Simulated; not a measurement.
A surface is cut from this relaxed crystal of La3In:

Space group Pm-3m (No. 221). a = 5.075 Å, b = 5.075 Å, c = 5.075 Å, α = 90.00°, β = 90.00°, γ = 90.00°
```tsv
atom	site	symmetry	x	y	z
La	3c	4/mm.m	0.0000	0.5000	0.5000
In	1a	m-3m	0.0000	0.0000	0.0000
```

Miller indices refer to the conventional cell of Pm-3m (No. 221), a = 5.075 Å, b = 5.075 Å, c = 5.075 Å, α = 90.00°, β = 90.00°, γ = 90.00°.

The (110) slab of 6 planes, 9.0 Å thick with 15 Å of vacuum as cut; outer planes LaIn (top) and La (bottom).

Method: DFT r2SCAN, scalar-relativistic, plane waves, PAW. Settings: cutoff 500 eV, Γ-centred mesh 7×5×1 on the computed 12-atom cell, Gaussian smearing of 0.10 eV; no spin polarisation. The cell repeats along c with a dipole correction in the vacuum.

The slab's inner planes relax by over 3 % too, so it holds no bulk-like region.

Results for the relaxed slab:

| Quantity | Value |
| --- | --- |
| Surface energy (mean of both faces) | 0.98 J/m² |
| Work function | 3.16 eV (top), 2.70 eV (bottom) |
| Dipole of the slab along +c, per cell | -0.0920 e·Å |

Relaxation lowers the energy by 0.067 J/m² a face; the largest move is 0.274 Å.

| plane (bottom to top) | atoms | spacing to next, bulk (Å) | relaxed (Å) | change (%) | rumpling (Å) |
| --- | --- | --- | --- | --- | --- |
| 1 | La2 | 1.794 | 1.851 | +3.2 | 0.000 |
| 2 | LaIn | 1.794 | 1.663 | -7.3 | 0.265 |
| 3 | La2 | 1.794 | 1.917 | +6.8 | 0.000 |
| 4 | LaIn | 1.794 | 1.821 | +1.5 | 0.002 |
| 5 | La2 | 1.794 | 1.547 | -13.8 | 0.000 |
| 6 | LaIn |  |  |  | 0.226 |

With no bulk-like middle, the error of these values can't be bounded. Other terminations of this plane can be more stable.

Spin-orbit coupling is left out, which matters for the bands of heavy elements.

γ = (E_slab − N·E_bulk)/2A = 4.456 eV / (2 × 36.42 Å²) = 61.2 meV/Å² = 0.98 J/m², with N = 12 atoms. The top two spacings change in opposite senses (-13.8 and +1.5 %). The top plane, flat in the bulk, buckles with La 0.23 Å above In. The faces differ by 0.46 eV because the slab carries a dipole: a dipole layer of p per area A shifts the vacuum level by e·p/(ε0·A) = 180.95 V·Å × 0.0920 e·Å / 36.42 Å² = 0.46 eV.

Wall times, where recorded: r2SCAN cell relaxation (4 atoms), 17 s; r2SCAN single point (2 runs, 4 to 12 atoms), 7.5 to 98 s each; r2SCAN relaxation (12 atoms), 9.3 min. They ran on 4 threads of Arm Neoverse V2. Launch command: `dft run input.yaml --threads 4 --pin off --max-ram 10240MiB --backend cpu --events-out ev --progress --plain --runs-dir out`. Each time covers all that its run computed. The hosts were shared with other jobs. The program was a development build.
